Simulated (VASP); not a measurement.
Wanted: the native input for a VASP 6.6.1 run.

```
Task                   : relaxation of cell and atoms
Functional             : r2SCAN
Potentials or basis    : VASP PAW PBE potentials, release 64 (Ba_sv, Cu)
Cutoff                 : 600 eV
k mesh                 : 8 × 8 × 8
Occupations            : gaussian, width 0.2 eV
Spin                   : no spin polarisation
Further INCAR settings : ALGO = Normal; EDIFF = 1e-06; IBRION = 2; EDIFFG = -0.005; NSW = 40; ISIF = 5
```

The structure of BaCu lies in POSCAR:

```
BaCu
1.0
    0.0000000000      2.9875659200      2.9875659200
    2.9875659200      0.0000000000      2.9875659200
    2.9875659200      2.9875659200      0.0000000000
Ba Cu
1 1
Direct
    0.0000000000      0.0000000000      0.0000000000
    0.5000000000      0.5000000000      0.5000000000
```

The cell was built by a generator and needn't be a form met in nature.

These files were run (other wordings do the same):

INCAR

```
SYSTEM = BaCu
PREC = Accurate
ENCUT = 600
EDIFF = 1E-6
ISMEAR = 0
SIGMA = 0.2
LREAL = .False.
LASPH = .True.
NELM = 100
ALGO = Normal
ISIF = 5
LWAVE = .False.
LCHARG = .False.
METAGGA = R2SCAN
LMIXTAU = .True.
IBRION = 2
NSW = 40
EDIFFG = -0.005
```

KPOINTS

```
regular mesh
0
Gamma
  8 8 8
  0 0 0
```

Potentials or basis: VASP PAW PBE potentials, release 64 (Ba_sv, Cu).

Launch:

```sh
$ cat potpaw_PBE.64/Ba_sv/POTCAR potpaw_PBE.64/Cu/POTCAR > POTCAR
$ mpirun -np 1 vasp_std > vasp.out
```

It gave:

- Pressure after relaxing: 11.8 GPa
- Band gap on the k mesh: none (metal or under the smearing width)

Caveat: the relaxation stopped at its first step, so nothing moved; the PAW data sets were made with another functional, which shifts forces and pressure a little.

Wall time 3 min on 1 thread of Intel(R) Xeon(R) Platinum 8375C CPU @ 2.90GHz (Ice Lake) (shared host), peak memory 0.23 GiB.
